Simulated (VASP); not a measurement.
# HgS (zincblende): one PBEsol relaxation of cell and atoms in two programs

Start cell

```xyz
2
Lattice="0.0000 2.9958 2.9958 2.9958 0.0000 2.9958 2.9958 2.9958 0.0000" Properties=species:S:1:pos:R:3 pbc="T T T"
Hg    0.0000    0.0000    0.0000
S     1.4979    1.4979    1.4979
```

Datasets and cutoffs are each program's own. VASP's cell holds 18 valence electrons and the unnamed code's 26.

Cutoffs: 600 eV in VASP, 420 eV in the unnamed code. k meshes: 6×6×6 and 6×6×6.

```json
{"": "relaxed cell vector lengths", "VASP": "4.165, 4.165, 4.165 Å", "unnamed code": "4.157, 4.157, 4.157 Å"}
{"": "relaxed cell volume", "VASP": "51.10 Å³", "unnamed code": "50.79 Å³"}
```

The PBEsol relaxation behind this (2 atoms in its input) took 7.5 s of wall time on one MPI rank of Intel Xeon 6975P-C. Command: `mpirun -np 1 vasp_std`. The host was shared, so the time is rough.
